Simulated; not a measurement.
**Competing defect configurations in cubic perovskite CsCaF3, charge 0**

Calculated with an electronic-structure code (density functional theory, PAW, plane waves); no spin–orbit coupling unless a column names it. Supercell Cs7SiCa8F23, charge 0, a = 8.989 Å, b = 8.989 Å, c = 8.989 Å, α = 90.00°, β = 90.00°, γ = 90.00°, the single k point (¼, ¼, ¼). All starts hold the same atoms, so total energies compare directly. Each was relaxed with PBEsol in a fixed cell; other functionals are single points on PBEsol atoms.

Starts (places in fractions of the cell):
- start 1: Si started on a Cs site and a F vacancy, 5.50 Å apart at the start at (0.500, 0.500, 0.500; 0.250, 0.250, 0.000)
- start 2: Si started on a Cs site and a F vacancy, 3.18 Å apart at the start at (0.500, 0.500, 0.500; 0.250, 0.250, 0.500)

Question: Which start is likely to end lowest, and by about how much?

Answer: PBEsol: start 2, by 0.92 eV over the next; HSE06: start 2, by 1.07 eV over the next.

| start | PBEsol energy above the lowest (eV) | HSE06 energy above the lowest (eV) | moment (μB, PBEsol) | nearest atoms at the end (Å) |
| --- | --- | --- | --- | --- |
| start 1 | 0.92 | 1.07 | 0 (no spin) | F 1.93, F 1.95, Ca 3.05, Ca 3.23 |
| start 2 | 0.00 | 0.00 | 0 (no spin) | F 1.93, F 1.94, Ca 2.90, F 3.29 |

The functionals agree on the lowest. By HSE06 the Boltzmann weight of the second against the lowest is about 4e-06 at 1000 K, before site counts and vibrations. In start 2 an atom moved over 1.2 Å, so the end is another structure than the start's name says.

Nearest atoms count from the first placed atom, else from the first vacant site. Each end is a point of small forces, not tested as a minimum, and a lower structure may exist that no start reached. The ideal cubic host may itself distort, and open points of one kind can be equal by symmetry.

Wall time of the runs with 39 atoms in the input: PBEsol relaxation (2 runs), 43 to 74 s each; HSE06 single point (2 runs), 75 to 92 s each. They ran on 8 threads of Intel Xeon Platinum 8259CL or Intel Xeon Platinum 8488C. Launch command: `dft run in.yaml --threads 8 --pin off --max-ram 13300MiB --runs-dir r --events-out ev --progress --plain`. The times give a sense of scale, and aren't a controlled comparison. The machines were shared, so the times are rough. The program was a development build.
